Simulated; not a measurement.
All numbers below come from DFT PBE, scalar-relativistic, plane waves, PAW. All cells share a 420 eV cutoff and Γ-centred k meshes spaced at most about 0.3 Å⁻¹ (2π included). No spin polarisation.

Temperature and zero-point effects are left out.

Compare these two cells of Cs₃SI, each relaxed at this level.

A.

```xyz
5
Lattice="4.5617 2.6337 4.0972 -4.5617 2.6337 4.0972 0.0000 -5.2674 4.0972" Properties=species:S:1:pos:R:3 pbc="T T T"
Cs   -2.7243    0.8168    7.9458
Cs    2.0695    1.9509    7.9458
Cs    0.6548   -2.7677    7.9458
S     0.0000    0.0000    6.1367
I     0.0000    0.0000    0.7512
```

B.

```xyz
5
Lattice="6.6875 0.0000 0.0000 0.0000 6.6875 0.0000 0.0000 0.0000 6.6875" Properties=species:S:1:pos:R:3 pbc="T T T"
Cs    3.3437    0.0000    0.0000
Cs    0.0000    3.3437    0.0000
Cs    0.0000    0.0000    3.3437
S     0.0000    0.0000    0.0000
I     3.3437    3.3437    3.3437
```

Question: Which is lower in energy, and by how much?

Answer: A is lower, by 17 meV/atom. A has space group R3 (No. 146), 59.1 Å³/atom and a gap of 1.28 eV on its mesh; B has the antiperovskite type, space group Pm-3m (No. 221), 59.8 Å³/atom and a gap of 1.09 eV. Counting I or S atoms around Cs (for each partner element, those within 1.25 times its shortest distance or 1.15 times the sum of covalent radii, where it is the nearest in units of that sum or under 1.3; a plus sign parts groups by distance over the sum of covalent radii), A has Cs 4 and B has Cs 2+4. In A, Cs is surrounded by 2 S at 3.37–3.45 Å and 2 I at 4.03 Å; S is surrounded by 6 Cs at 3.37–3.45 Å; I has 6 Cs at 4.03 Å. In B, Cs is surrounded by 2 S at 3.34 Å, 4 I at 4.73 Å and 8 Cs at 4.73 Å; S has 6 Cs at 3.34 Å; around I lie 12 Cs at 4.73 Å. Origin: A, invented, then shaken at random and relaxed again; B, invented. Shaken at random and relaxed again, B falls into A, 17 meV/atom lower, so it is a saddle point or a shallow minimum.

These runs have no spin–orbit coupling, which can matter for I. Kohn–Sham gaps at this level usually fall short of measured ones. The missing spin–orbit coupling can work the other way here. Cells without such a test can be saddle points.
